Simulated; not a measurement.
All numbers below come from DFT PBE, scalar-relativistic, plane waves, PAW. Settings: cutoff 420 eV, Γ-centred meshes spaced at most about 0.3 Å⁻¹, and about 0.25 Å⁻¹ or finer for metals (2π included), Gaussian smearing. No spin polarisation.

Temperature and zero-point effects are left out.

Compare these two cells of MgCdTe3, each relaxed at this level.

A. Space group R-3m (No. 166), trigonal, a = 6.655 Å, c = 14.037 Å. Mg is surrounded by 6 Te at 3.33 Å; Cd is surrounded by 6 Te at 3.03 Å; around Te lie 2 Cd at 3.03 Å, 2 Mg at 3.33 Å and 4 Te at 3.33 Å.

B. Space group Pm-3m (No. 221), cubic, a = 5.501 Å. Mg has 6 Te at 2.75 Å; Cd has 12 Te at 3.89 Å; Te is surrounded by 2 Mg at 2.75 Å, 4 Cd at 3.89 Å and 8 Te at 3.89 Å.

Problem. Which is lower in energy, and by how much?

Solution. A is lower, by 188 meV/atom. A has space group R-3m (No. 166), 35.9 Å³/atom and no gap on its mesh; B has the cubic perovskite type, space group Pm-3m (No. 221), 33.3 Å³/atom and no gap. Counting Te atoms around Cd and Mg (those within 1.25 times the shortest such distance or 1.15 times the sum of covalent radii, 1.27 where that leaves under three; the shortest distance is added where it exceeds 1.18 times the sum of covalent radii), A has Mg 6 from 3.3 Å, Cd 6 and B has Mg 6, Cd 12 from 3.9 Å. The lower one is the more open, so pressure narrows the difference. Even the lower one lies +0.04 eV/atom against the reference forms of the elements (uncorrected), so neither is stable at this level. Both come from invented guesses. The lowest form computed isn't among them: it has space group R32 (No. 155), 35.4 Å³/atom and lies 0.31 eV/atom below the best shown.

These runs have no spin–orbit coupling, which can matter for Te. Cells relaxed within their symmetry can be saddle points. Some structure types and database cells were kept out of the candidates from the start, so a known form may be missing.
